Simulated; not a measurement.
YN built on the rocksalt prototype, relaxed with r2SCAN: it is cubic, Fm-3m (No. 225); conventional cell a = 4.896 Å, 14.67 Å³ an atom. Y has 6 N at 2.45 Å; N has 6 Y at 2.45 Å. It was then strained (epitaxial in the plane normal to [111]), atoms relaxed again within the symmetry left. Unstrained, HSE06 gives 1.094 eV (Γ → X, 6×6×6 mesh), and the band edges keep their places in every row. The normal direction was relaxed to zero stress. Only one sign of strain is shown, since it lowers the symmetry, and equivalent edge states can then move with another slope on the other side. Stress is positive in compression. Spin-unpolarised throughout; all numbers are computed.

Axes as in this cell:
```
CELL_PARAMETERS angstrom
0.00000 2.44805 2.44805
2.44805 0.00000 2.44805
2.44805 2.44805 0.00000
ATOMIC_POSITIONS crystal
Y 0.00000 0.00000 0.00000
N 0.50000 0.50000 0.50000
```

| strain (%) | ε | ΔE_g, HSE06 (eV) | Δin-plane stress (σ_xx − σ_xy), r2SCAN (GPa) |
| --- | --- | --- | --- |
| -4.0 | -0.0400 | -0.253 | +17.71 |
| -3.68 | -0.0368 | -0.227 | +16.13 |
| -2.5 | -0.0250 | -0.143 | +10.55 |
| -2.0 | -0.0200 | -0.110 | +8.30 |
| -1.0 | -0.0100 | -0.051 | +4.02 |

Q: Fit ΔE_g = a x + b x² to these rows by least squares, with x = ε.

A: The normal equations take Σx² = 4.079e-03, Σx³ = -1.385e-04, Σx⁴ = 4.955e-06, ΣxΔE = 2.476e-02 and Σx²ΔE = -8.507e-04, and give a = +4.70 eV, b = -40.5 eV; the largest residual is 0.001 eV.

Q: Fit the change of in-plane stress (σ_xx − σ_xy) in the same way.

A: Δin-plane stress (σ_xx − σ_xy) = -387.6 x + (1378) x² GPa. The slope, 388 GPa, is the biaxial modulus of the film.

Q: Predict the withheld row at -3.0 % (x = -0.0300).

A: ΔE_g ≈ +4.70 × (-0.0300) + (-40.5) × (-0.0300)² = -0.177 eV, and Δin-plane stress (σ_xx − σ_xy) ≈ +12.87 GPa. The runs give -0.177 eV and +12.86 GPa, off by 0.000 eV and -0.01 GPa.

Wall times with 2 atoms in the input: r2SCAN single point (7 runs), 1.8 to 4.2 s each on 2 to 4 threads; HSE06 single point (7 runs), 14 to 34 s each on 2 to 4 threads, plus one NVIDIA H100 GPU for 4 of the runs. They ran on 2 to 4 threads of AMD EPYC 7R13 (Zen 3) or Arm Neoverse V1 (where recorded), plus one NVIDIA H100 GPU for 4 of the runs. Launch command of the longest: `dft run input.yaml --threads 2 --pin off --max-ram 2211MiB --backend cpu --events-out ev --progress --plain --runs-dir out`. This isn't a like-for-like benchmark. Some hosts were shared, and the program was a development build.
